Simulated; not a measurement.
# A series in volume ratio on LaF3

Plane-wave density functional theory, PAW datasets, Gaussian smearing 0.05 eV: equation of state, the given zero-pressure cell scaled in volume with shape and atoms relaxed. The results are calculated, by an electronic-structure code.

The cell before it is scaled or strained (space group P6_3/mmc, No. 194):
```
CELL_PARAMETERS angstrom
4.19630 0.00000 0.00000
-2.09810 3.63410 0.00000
0.00000 0.00000 7.37430
ATOMIC_POSITIONS crystal
La 0.33330 0.66670 0.25000
La 0.66670 0.33330 0.75000
F 0.00000 0.00000 0.25000
F 0.00000 0.00000 0.75000
F 0.33330 0.66670 0.57820
F 0.66670 0.33330 0.07820
F 0.66670 0.33330 0.42180
F 0.33330 0.66670 0.92180
```

Settings of every row: functional revPBE; exact exchange fraction 0; fraction rule fixed; exchange screening 0 Å⁻¹; dispersion D3(BJ); spin treatment none; moment partition spheres; spin axis none; wave cutoff 420 eV; k mesh 6x6x4.

Atom hubbard u: 0 on all atoms.

Limits: no spin-orbit coupling, which matters for these elements.

```
row  volume ratio  V (Å³/atom)  energy above given cell (meV per atom)  pressure (GPa)
  1          0.96       13.495                                    7.91            4.69
  2          0.98       13.776                                       ?               ?
  3             1       14.057                                       0           -0.02
  4          1.02       14.338                                    1.72           -1.96
  5          1.04       14.619                                    6.71           -3.69
```

Question: what energy above given cell and pressure should row 2 give?

Worked fit of energy above given cell. Take u = (V_r/V)^(2/3) − 1 with V_r = 14.197 Å³ an atom, which is twice the finite (Eulerian) strain; such expansions in the strain, on which the Birch-Murnaghan equation of state is built, carry the rest volume and the bulk modulus. The shown rows have u = 0.03439, 0.00663, -0.00657, -0.01934. Least squares give energy above given cell = 0.423 − 129.83 × u + 10105.3 × u² meV per atom; a straight line predicts inner rows, each left out in turn, worse (root mean square 4.5 against 0.017 meV per atom). The rows lie off it by 0.00, -0.01, 0.01, 0.00. Its lowest point lies at u = 0.0064, or V = 14.06 Å³ an atom, and the curvature there gives the bulk modulus with shape and atoms relaxed, B = (4/9)(1 + u)² E″(u)/V = 104 GPa. The withheld row has u = 0.02027, so the fit gives 0.423 − 129.83 × (0.02027) + 10105.3 × (0.02027)² = 1.94 meV per atom.

The calculation gave 1.88 meV per atom. The fit lies 0.06 meV per atom (3.2 % of the value, 0.76 % of the column's range) above it; its largest miss of a shown row is 0.01 meV per atom.

Worked fit of pressure. Take u = (V_r/V)^(2/3) − 1 with V_r = 14.197 Å³ an atom, which is twice the finite (Eulerian) strain; such expansions in the strain, on which the Birch-Murnaghan equation of state is built, carry the rest volume and the bulk modulus. The shown rows have u = 0.03439, 0.00663, -0.00657, -0.01934. Least squares give pressure = −1.018 + 148.05 × u + 520.8 × u² GPa; a straight line predicts inner rows, each left out in turn, worse (root mean square 0.23 against 0.017 GPa). The rows lie off it by 0.00, -0.01, 0.01, 0.00. The pressure vanishes at u = 0.0067, or V = 14.06 Å³ an atom, and there the bulk modulus with shape and atoms relaxed is B = −V dP/dV = (2/3)(1 + u) dP/du = 104 GPa. The withheld row has u = 0.02027, so the fit gives −1.018 + 148.05 × (0.02027) + 520.8 × (0.02027)² = 2.20 GPa.

The calculation gave 2.21 GPa. The fit lies 0.01 GPa (0.12 % of the column's range) below it, one unit of the last digit.

Time and hardware: 5 of the runs behind this (inputs of 8 atoms) took 2.4 to 4.2 s of wall time each (median 4.2 s), on 8 threads of Arm Neoverse V1. Launch command: `dft run input.yaml --threads 8 --pin off --max-ram 12288MiB --backend cpu --events-out ev --progress --plain --runs-dir out`. The hosts were shared with other jobs. The program was a development build.
